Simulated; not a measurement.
## Polymorphs of ScSbTe3

Method: DFT PBE, scalar-relativistic, plane waves, PAW. Settings: cutoff 420 eV, Γ-centred meshes spaced at most about 0.3 Å⁻¹, and about 0.25 Å⁻¹ or finer for metals (2π included), Gaussian smearing. Spin is collinear in cells that carry moments; the others ran without spin or lost their moments.

The zero of energy is the elements' standard structures at the same level; no fitted shifts are applied.

Temperature and zero-point effects are left out. Larger cells and other orderings weren't all tried, so the list isn't exhaustive. The k mesh leaves some 4 meV/atom of noise in the energy of each metallic cell. These runs have no spin–orbit coupling, which can matter for Sb and Te. The reference form of Te is held partly by dispersion forces, which this level lacks. The magnetic state reached may not be the lowest.

Invented guesses were relaxed alike, and ends that match in structure, energy and magnetic state were merged. ΔE counts from the first row. Coordination counts Te atoms around Sb and Sc (those within 1.25 times the shortest such distance or 1.15 times the sum of covalent radii; the shortest distance is added where it is long for a bond). The ends were matched against large subsets of the Crystallography Open Database and the Materials Project, so a missing match doesn't prove that a structure is unreported.

```tsv
#	reached from	type and space group	atoms	Å³/atom	coordination	ΔE (meV/atom)	gap on mesh (eV)	moments	in databases
1	CsGeI3 type (R3m)	R3m (No. 160)	5	39.6	Sc 6, Sb 3	0	0.00	none	no match
2	random cell	P4/mmm (No. 123)	5	32.7	Sc 4, Sb 8 from 3.3 Å	444	0.00	none	no match
3	random cell	cubic perovskite, Pm-3m (No. 221)	5	33.5	Sc 6, Sb 12 from 3.9 Å	449	0.00	none	no match
4	random cell	P6/mmm (No. 191)	5	39.8	Sc 12 from 4.2 Å, Sb 6	821	0.00	none	no match
5	random cell	cubic perovskite, Pm-3m (No. 221)	5	36.4	Sc 12 from 4.0 Å, Sb 6	842	0.00	parallel, 0.4 μB	no match
```

The lowest: Space group R3m (No. 160), trigonal, a = 8.006 Å, c = 10.700 Å. Around Sc lie 6 Te at 2.91–2.93 Å and 1 Sb at 3.39 Å; Sb has 3 Te at 2.84 Å and 1 Sc at 3.39 Å; Te has 1 Sb at 2.84 Å and 2 Sc at 2.91–2.93 Å. Its energy over the elements is −0.51 eV/atom. A negative formation energy is needed for stability but isn't enough: competing phases decide. An observed structure of this formula, if there is one, may be missing.

```
Sc Sb Te
1.0
     4.00307    2.31117    3.56651
    -4.00307    2.31117    3.56651
     0.00000   -4.62235    3.56651
Sc Sb Te
1 1 3
Direct
  0.47386 0.47386 0.47386
  0.15740 0.15740 0.15740
  0.47769 0.97539 0.47769
  0.47769 0.47769 0.97539
  0.97539 0.47769 0.47769
```

The second: Space group P4/mmm (No. 123), tetragonal, a = 4.009 Å, c = 10.157 Å. Around Sc lie 4 Te at 2.84 Å; Sb is surrounded by 8 Te at 3.28 Å and 4 Sb at 4.01 Å; Te on a site of symmetry 4/mmm has 4 Sc at 2.84 Å and 2 Te at 3.42 Å; around Te on a site of symmetry 4mm lie 4 Sb at 3.28 Å and 2 Te at 3.31–3.42 Å. Counting Te atoms around Sb and Sc, the first has Sc 6, Sb 3 and the second has Sc 4, Sb 8 from 3.3 Å. Cells relaxed within their symmetry can be saddle points. Some types were kept out of the candidates beforehand, so the set may lack a known form.
